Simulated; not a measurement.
Method: DFT PBE, scalar-relativistic, plane waves, PAW. All cells share a 420 eV cutoff and Γ-centred k meshes spaced at most about 0.3 Å⁻¹ (about 0.25 or finer for metals, 2π included). No spin polarisation.

Temperature and zero-point effects are left out.

Two forms of Ga₄TeO were relaxed alike.

A.

```yaml
crystal:
  lattice:
    - [2.81657, -5.08206, 0.00000]
    - [2.81657, 5.08206, 0.00000]
    - [0.00000, 0.00000, 4.61091]
  atoms:
    - { symbol: Ga, position: [0.32375, 0.67626, 0.00000] }
    - { symbol: Ga, position: [0.67626, 0.32375, 0.00000] }
    - { symbol: Ga, position: [0.00000, 0.50000, 0.50000] }
    - { symbol: Ga, position: [0.50000, 0.00000, 0.50000] }
    - { symbol: Te, position: [0.00000, 0.00000, 0.50000] }
    - { symbol: O, position: [0.50000, 0.50000, 0.00000] }
```

B.

```yaml
crystal:
  lattice:
    - [5.17365, 0.00000, 0.00000]
    - [0.00000, 4.40771, 0.00000]
    - [-0.22579, 0.00000, 6.12684]
  atoms:
    - { symbol: Ga, position: [0.46023, 0.00000, 0.26856] }
    - { symbol: Ga, position: [0.25306, 0.50000, 0.71266] }
    - { symbol: Ga, position: [0.74694, 0.50000, 0.28734] }
    - { symbol: Ga, position: [0.53977, 0.00000, 0.73144] }
    - { symbol: Te, position: [0.00000, 0.00000, 0.00000] }
    - { symbol: O, position: [0.00000, 0.50000, 0.50000] }
```

Task: Which is lower in energy, and by how much?

Result: B is lower, by 60 meV/atom. A has space group Cmmm (No. 65), 22.0 Å³/atom and no gap on its mesh; B has space group P2/m (No. 10), 23.3 Å³/atom and no gap. Counting O or Te atoms around Ga (for each partner element, those within 1.25 times its shortest distance or 1.15 times the sum of covalent radii, where it is the nearest in units of that sum or under 1.3; a plus sign parts groups by distance over the sum of covalent radii; a slash parts the counts of unlike sites), A has Ga 1/2 and B has Ga 1+1/1+2. The lower one is the more open, so pressure narrows the difference. In A, Ga on a site of symmetry m2m is surrounded by 1 O at 1.79 Å and 4 Ga at 2.80 Å; Te has 4 Ga at 2.91 Å; O has 2 Ga at 1.79 Å; 1 more site not described. In B, around Ga on its first site lie 2 Ga at 2.66 Å, 1 Te at 2.84 Å, 1 Ga at 2.85 Å and 1 Te at 3.29 Å; around Te lie 2 Ga at 2.84 Å and 6 Ga at 3.14–3.29 Å; around O lie 2 Ga at 1.81 Å; 1 more site not described. Both come from invented guesses. The lowest form computed isn't among them: it has space group P1 (No. 1), 23.1 Å³/atom and lies 116 meV/atom below the best shown.

These runs have no spin–orbit coupling, which can matter for Te. Cells relaxed within their symmetry can be saddle points. Some structure types and database cells were kept out of the candidates from the start, so a known form may be missing.
